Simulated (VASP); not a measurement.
In2GaAs3: relaxation of cell and atoms with PBE

In2GaAs3:

```xyz
6
Lattice="-2.0950 2.0950 8.8950 2.0950 -2.0950 8.8950 2.0950 2.0950 -8.8950" Properties=species:S:1:pos:R:3 pbc="T T T"
In    0.0000    0.0000   11.8606
In    0.0000    0.0000    5.9294
Ga    0.0000    0.0000    0.0000
As    2.0950    0.0000    7.4131
As    2.0950    0.0000    1.4819
As    0.0000    2.0950    4.4475
```

The cell was built by a generator and needn't be a form met in nature.

| Property | Result |
| --- | --- |
| Program | VASP 6.6.1 |
| Task | relaxation of cell and atoms |
| Functional | PBE |
| Potentials or basis | VASP PAW PBE potentials, release 64 (In_d, Ga_d, As) |
| Cutoff | 520 eV |
| k mesh | 5 × 5 × 5 |
| Occupations | gaussian, width 0.15 eV |
| Spin | no spin polarisation |
| Further INCAR settings | PREC = Normal; ALGO = Fast; EDIFF = 0.0001; IBRION = 2; EDIFFG = -0.08; NSW = 24; ISIF = 3 |

| Property | Result |
| --- | --- |
| Relaxed volume | 27.55 Å³/atom |
| Relaxed cell | a = 9.523 Å, b = 9.523 Å, c = 9.523 Å, α = 154.04°, β = 154.04°, γ = 37.05° |
| Space group after relaxing (to 0.05 Å) | I-4m2 (No. 119) |
| Energy gained by relaxing | 50.8 meV/atom |
| Ionic steps | 12 |
| Pressure after relaxing | 0.2 GPa |
| Largest force after relaxing | 0.041 eV/Å |
| Band gap on the k mesh | none (metal or under the smearing width) |

Forces in eV/Å, atoms in the order of the input:
```
In   0.000  0.000 -0.041
In   0.000  0.000  0.041
Ga   0.000  0.000  0.000
As   0.000  0.000 -0.020
As   0.000  0.000  0.020
As   0.000  0.000  0.000
```

Stress tensor (GPa, compression positive):
```
0.14 0.00 0.00
0.00 0.14 0.00
0.00 0.00 0.27
```

Step by step:
| step | energy change (eV) | largest force (eV/Å) | pressure (GPa) | volume (Å³) |
| --- | --- | --- | --- | --- |
| 1 | 0.0000 | 1.2807 | 4.30 | 156.16 |
| 2 | -0.2124 | 0.4282 | -1.59 | 172.50 |
| 3 | -0.2238 | 0.5690 | -0.76 | 169.22 |
| 4 | -0.2664 | 0.3488 | -0.19 | 167.86 |
| 5 | -0.2907 | 0.2194 | 0.14 | 166.59 |
| 6 | -0.2906 | 0.2987 | 0.17 | 164.08 |
| 7 | -0.2990 | 0.2918 | 0.08 | 165.39 |
| 8 | -0.2986 | 0.2196 | 0.29 | 165.08 |
| 9 | -0.2989 | 0.2757 | 0.08 | 165.26 |
| 10 | -0.2988 | 0.2293 | 0.07 | 165.16 |
| 11 | -0.3046 | 0.0242 | 0.55 | 165.28 |
| 12 | -0.3046 | 0.0408 | 0.18 | 165.28 |

Final structure:
```
In Ga As
1.0
    -2.13919    2.13919    9.02932
     2.13919   -2.13919    9.02932
     2.13919    2.13919   -9.02932
In Ga As
2 1 3
Direct
  0.66312 0.66312 0.00000
  0.33688 0.33688 0.00000
  0.00000 0.00000 0.00000
  0.42484 0.92484 0.50000
  0.07516 0.57516 0.50000
  0.75000 0.25000 0.50000
```

Levels at points of the mesh, in eV from the Fermi level:
```tsv
k point	band 23	band 24	band 25	band 26	band 27	band 28	band 29	band 30	band 31	band 32
(0.00, 0.00, 0.00)	-1.71	-1.71	-0.48	-0.11	-0.05	-0.05	1.62	1.67	2.31	2.77
```

Wall time 27 min on 1 thread of AMD EPYC 7R43 64-Core Processor (Zen 3), on a shared host, peak memory 0.48 GiB.

Caveat: the k mesh is coarse (spacing up to 0.42 Å⁻¹), so the values aren't converged; the relaxation stopped at a loose force limit of 0.08 eV/Å, so its end isn't a converged minimum.
